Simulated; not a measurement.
# 4 guesses for Al3Cu and where they end

Computed with DFT PBE, scalar-relativistic, plane waves, PAW. All cells share a 420 eV cutoff and Γ-centred k meshes spaced at most about 0.3 Å⁻¹ (about 0.25 or finer for metals, 2π included). No spin polarisation in the final relaxations.

Each guess was relaxed in cell and atoms at zero pressure, within the symmetry of its start. Temperature and zero-point effects are left out. Coordination counts all near atoms (those within 1.25 times the shortest distance at each site; a plus sign parts nearer from farther groups). For orderings, «n of Z unlike» gives the unlike atoms among the Z nearest shared sites at the start, averaged over those sites.

```
guess                             made from  start group  V start (Å³/atom)  end group  V end (Å³/atom)  coordination at the end  gap on mesh (eV)  E over the lowest end (meV/atom)
    1  Al/Cu on hcp sites, 3.0 of 12 unlike        P-6m2               14.9          ?                ?                        ?                 ?                                 ?
    2  Al/Cu on fcc sites, 3.0 of 12 unlike         R-3m               14.9       R-3m             15.2             Al 12, Cu 12                 0                                 0
    3   Al/Cu on bcc sites, 3.0 of 8 unlike         R-3m               14.9       R-3m             15.4           Al 8+6, Cu 8+6                 0                               143
    4  Al/Cu on fcc sites, 5.0 of 12 unlike         Cmmm               14.9       Cmmm             15.1             Al 12, Cu 12                 0                                 7
```

Guess 1 as it starts:

```cif
data_structure
_symmetry_space_group_name_H-M 'P 1'
_symmetry_Int_Tables_number 1
_cell_length_a 2.7785
_cell_length_b 2.7785
_cell_length_c 8.9197
_cell_angle_alpha 90.000
_cell_angle_beta 90.000
_cell_angle_gamma 120.000
_cell_volume 59.64
loop_
_atom_site_label
_atom_site_type_symbol
_atom_site_fract_x
_atom_site_fract_y
_atom_site_fract_z
_atom_site_occupancy
Al1 Al 0.33333 0.66667 0.50000 1
Al2 Al 0.66667 0.33333 0.25000 1
Al3 Al 0.66667 0.33333 0.75000 1
Cu1 Cu 0.33333 0.66667 0.00000 1
```

Problem. Predict the end of this guess and its energy over the lowest end.

Solution. It ends in Al and Cu ordered on hcp sites, space group P-6m2 (No. 187), with a = 2.818 Å, c = 8.848 Å, 15.2 Å³/atom and no gap; its coordination is Al 12, Cu 12. It lies 36 meV/atom over the lowest end, above guess 4 and below guess 3. Counting all near atoms, this end and the lowest (guess 2) both have Al 12, Cu 12.

```yaml
crystal:
  lattice:
    - [2.81755, 0.00000, 0.00000]
    - [-1.40877, 2.44007, 0.00000]
    - [0.00000, 0.00000, 8.84817]
  atoms:
    - { symbol: Al, position: [0.33333, 0.66667, 0.50000] }
    - { symbol: Al, position: [0.66667, 0.33333, 0.23105] }
    - { symbol: Al, position: [0.66667, 0.33333, 0.76895] }
    - { symbol: Cu, position: [0.33333, 0.66667, 0.00000] }
```

The zero of energy is the elements' standard structures at the same level; no fitted shifts are applied.

Problem. Is the lowest end bound against the elements?

Solution. Yes: its formation energy is −0.05 eV/atom. It lies below the elements, which doesn't yet make it stable against other compounds or structures.

The k mesh leaves some 4 meV/atom of noise in the energy of each metallic cell. Cells relaxed within their symmetry can be saddle points. A lower structure may well exist outside this small set. Some types were kept out of the candidates beforehand, so the set may lack a known form.

Time and hardware: 4 of the runs behind this (PBE cell relaxation; inputs of 4 atoms) took 3.5 to 8.3 min of wall time each, on one thread of Intel Xeon at 2.5 GHz (Skylake/Cascade Lake). Launch command: `dft run input.yaml --threads 1 --pin off --max-ram 2560MiB --backend cpu --events-out ev --progress --plain --runs-dir out`. The hosts were shared with other jobs. The program was a development build.
